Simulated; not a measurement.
AuCu3-type ThSi3

The computed numbers are results of PBE, scalar-relativistic (no spin polarisation) in a plane-wave PAW code at 420 eV, Γ-centred 8×8×8 mesh, 0.05 eV Gaussian smearing. The datasets are the program's generated set soft_2.

```cif
data_structure
_symmetry_space_group_name_H-M 'P 1'
_symmetry_Int_Tables_number 1
_cell_length_a 4.2507
_cell_length_b 4.2507
_cell_length_c 4.2507
_cell_angle_alpha 90.000
_cell_angle_beta 90.000
_cell_angle_gamma 90.000
_cell_volume 76.80
loop_
_atom_site_label
_atom_site_type_symbol
_atom_site_fract_x
_atom_site_fract_y
_atom_site_fract_z
_atom_site_occupancy
Th1 Th 0.00000 0.00000 0.00000 1
Si1 Si 0.00000 0.50000 0.50000 1
Si2 Si 0.50000 0.50000 0.00000 1
Si3 Si 0.50000 0.00000 0.50000 1
```

The start was a prototype's sites filled with these elements, not a measured cell.

The geometry was relaxed with PBE and stays fixed; the gap of the first row includes a band path, the others are on their meshes. A negative pressure means that the level wants a smaller cell.

```
                       level  k-mesh  gap (eV)  P (GPa)  f electrons (Löwdin)  rough cost (core-min)
                         PBE   8×8×8     metal      0.0                  0.86                      –
                       HSE06   6×6×6     metal     -1.0                  0.72                      3
PBE with spin–orbit coupling   8×8×8     metal     -0.1                  0.83                    0.8
                      PBEsol   8×8×8     metal     -3.2                  0.86                    0.1
```

**Question.** Give the gap and the pressure for LDA (8×8×8).

**Answer.** Gap zero (metallic), pressure -4.5 GPa; cost about 6 core-seconds.

**Question.** What do the gap and the pressure become under r²SCAN (8×8×8, 500 eV)?

**Answer.** Gap zero (metallic), pressure 0.2 GPa; cost about 16 core-seconds.

**Reading the ladder.**

To first order a pressure P at this geometry moves the equilibrium volume by ΔV/V ≈ P/B0, with B0 = 99 GPa from PBE's equation of state: PBEsol −3.23/98.8 = −3.3 %, about 18.6 Å³/atom; LDA −4.51/98.8 = −4.6 %, about 18.3 Å³/atom; HSE06 −1.03/98.8 = −1.0 %, about 19.0 Å³/atom (from 19.20). These are estimates, not relaxations.

The pressures rise from LDA over PBEsol to PBE. The gradient terms favour an uneven density and so weaken the binding; PBEsol's are smaller than PBE's, and LDA has none.

The hybrid's mesh is coarser. The hybrid's pressure is less tightly converged. Pressures are a third of the stress tensor's trace; costs are rough, on shared cores (Arm Neoverse N1).
